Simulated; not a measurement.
## SrSiF6, a known structure type with other elements, at an estimated volume

```xyz
8
Lattice="3.5801 2.0670 2.3290 -3.5801 2.0670 2.3290 0.0000 -4.1340 2.3290" Properties=species:S:1:pos:R:3 pbc="T T T"
F    -2.4030    1.3874    3.3204
F     0.0000   -2.7747    3.3204
F     2.4030    1.3874    3.3204
F     2.4030   -1.3874    3.6665
F    -2.4030   -1.3874    3.6665
F     0.0000    2.7747    3.6665
Si    0.0000    0.0000    0.0000
Sr    0.0000    0.0000    3.4935
```

Level: r2SCAN, no spin polarisation; 500 eV; 6×6×6 Γ-centred mesh; fermi-dirac occupations (width 0.1 eV); the program, fixed geometry.

(1) Metal or insulator? Give the gap.

(2) Which orbitals make up the band edges?

(3) Which element gives electrons and which takes them?

(4) Which atom feels the largest force, and which way?

(5) Is the cell too large or too small?

(6) Is it stable against the elements?

Origin: a known structure type with other elements, at an estimated volume, so it need not be a known compound.

## Answers

(1) The gap is 7.96 eV, direct at the points sampled. A semilocal functional usually gives too small a gap.

(2) Within 0.7 eV of the edges, the states project mainly on F p (99 %) below the gap and on Sr s (67 %) and F s (17 %) above it.

(3) Bader charges in e: Sr +1.82, Si +3.42, F -0.87. In the mean Si gives up most and F takes most.

(4) The largest is on F3 (and as large on other atoms): 0.65 eV/Å, components (-0.42, -0.24, 0.43). It makes 174° with the line to a nearest neighbour, Si7 at 1.68 Å, pointing away from it.

(5) The pressure is -2.7 GPa (compression positive), so with the atoms held at these fractions the cell would first shrink. The principal stresses -3.6, -2.3, -2.3 GPa differ, so its shape would change too.

(6) -3.78 eV an atom against the elements' usual phases (free molecules for gases, crystals otherwise, with no correction for O₂ or N₂), so it is bound against them; other compounds may still compete. Relaxing would lower it.

Cost: the run behind this (8 atoms in its input) took 96 s of wall time on one thread (processor not recorded). The program was a development build.
